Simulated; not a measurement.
Crystal: CrN.

```
CELL_PARAMETERS angstrom
0.00000 2.37642 2.37642
2.37642 0.00000 2.37642
2.37642 2.37642 0.00000
ATOMIC_POSITIONS crystal
Cr 0.00000 0.00000 0.00000
N 0.25000 0.25000 0.25000
```

The cell comes from a database or a generator and needn't be the stable form of this composition.

Base run:

* Program: an electronic-structure code
* Functional: PBE
* Potentials or basis: built-in PAW
* Cutoff: 420 eV (not typed: the program's choice for these potentials)
* k mesh: 8 × 8 × 8
* Occupations: fermi-dirac, width 0.05 eV
* Spin: collinear spin, ferromagnetic start
* Starting moments: [0.8, 0.0] μB
* Fixed moment: 0.8 μB

Its results: pressure -37.8 GPa; site moments Cr +0.82; N -0.12 μB.

**Question.** The run is repeated on the same cell with these changes: fixed moment from 0.8 μB to 2.2 μB; moments at the start from [0.8, 0.0] to [2.2, 0.0]. What comes out?

**Answer.** Pressure -30.9 GPa; site moments Cr +1.98; N -0.18 μB.

Caveats: the pressure on the cell as given is tens of GPa; the total moment is fixed, so each spin has its own Fermi level; a cell with one magnetic atom can't hold antiferromagnetic order, which such compounds often take; the thresholds are loose for stress.

Two timed runs behind this (PBE single point; inputs of 2 atoms) took 2.9 s of wall time each, on 2 threads of Intel Xeon Platinum 8259CL (Skylake/Cascade Lake). Launch command: `dft run input.yaml --threads 2 --pin off --max-ram 5632MiB --backend cpu --events-out ev --progress --plain --runs-dir out`. The hosts were shared, and the program was a development build.
